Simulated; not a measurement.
All numbers below come from DFT PBE, scalar-relativistic, plane waves, PAW. All cells share a 420 eV cutoff and Γ-centred k meshes spaced about 0.3 Å⁻¹ or finer (0.25 for metals, 2π included). No spin polarisation.

These relaxed cells of Ta5Si both derive from the bcc lattice, more or less distorted, and differ in how Ta and Si are arranged on its sites.

Cell 1.

Space group P4/mmm (No. 123). a = 3.372 Å, b = 3.372 Å, c = 9.172 Å, α = 90.00°, β = 90.00°, γ = 90.00°
```json
{"atom": "Ta", "site": "2h", "symmetry": "4mm", "x": "0.5000", "y": "0.5000", "z": "0.1509"}
{"atom": "Ta", "site": "2g", "symmetry": "4mm", "x": "0.0000", "y": "0.0000", "z": "0.3206"}
{"atom": "Ta", "site": "1d", "symmetry": "4/mmm", "x": "0.5000", "y": "0.5000", "z": "0.5000"}
{"atom": "Si", "site": "1a", "symmetry": "4/mmm", "x": "0.0000", "y": "0.0000", "z": "0.0000"}
```

Cell 2.

Space group P-3m1 (No. 164). a = 4.639 Å, b = 4.639 Å, c = 5.600 Å, α = 90.00°, β = 90.00°, γ = 120.00°
```
atom  site  symmetry       x       y       z
  Ta    1b      -3m. 0.0000  0.0000  0.5000
  Ta    2d       3m. 0.6667  0.3333  0.6753
  Ta    2d       3m. 0.6667  0.3333  0.1740
  Si    1a      -3m. 0.0000  0.0000  0.0000
```

Problem. Which ordering is lower in energy, and by how much?

Solution. Cell 1 (P4/mmm) is lower; cell 2 (P-3m1) lies 132 meV/atom higher. Cell 1, 17.4 Å³/atom, no gap on its mesh: Ta on a site of symmetry 4mm is surrounded by 4 Si at 2.76 Å, 5 Ta at 2.77–2.85 Å, 1 Ta at 3.20 Å and 4 Ta at 3.37 Å; around Ta on a second site of symmetry 4mm lie 8 Ta at 2.85–2.90 Å, 1 Si at 2.94 Å and 5 Ta at 3.29–3.37 Å; around Ta on a site of symmetry 4/mmm lie 8 Ta at 2.90 Å and 6 Ta at 3.20–3.37 Å; Si is surrounded by 8 Ta at 2.76 Å, 2 Ta at 2.94 Å and 4 Si at 3.37 Å. Cell 2, 17.4 Å³/atom, no gap on its mesh: Ta on a site of symmetry -3m is surrounded by 2 Si at 2.80 Å, 6 Ta at 2.85 Å and 6 Ta at 3.24 Å; Ta on a site of symmetry 3m is surrounded by 8 Ta at 2.79–2.85 Å, 3 Si at 3.24 Å and 3 Ta at 3.32 Å; Ta on a second site of symmetry 3m is surrounded by 5 Ta at 2.79–2.81 Å, 3 Si at 2.85 Å and 6 Ta at 3.24–3.31 Å; around Si lie 8 Ta at 2.80–2.85 Å and 6 Ta at 3.24 Å.

These runs have no spin–orbit coupling, which can matter for Ta. With atoms moved at random, cell 1 came back. Cell 2 had no clear such test and can be a saddle point. Other orderings may lie lower.

Wall times, where recorded: PBE cell relaxation (2 runs, 6 atoms), 64 to 72 s each on one thread; PBE phonon run, 5.3 min on 3 threads. They ran on Intel Xeon Platinum 8488C (Sapphire Rapids). Launch command of the longest: `dft run input.yaml --threads 3 --pin off --max-ram 7680MiB --backend cpu --events-out ev --progress --plain --runs-dir out`. The times give a sense of scale, and aren't a controlled comparison. The hosts were shared, so the times are rough. The program was a development build.
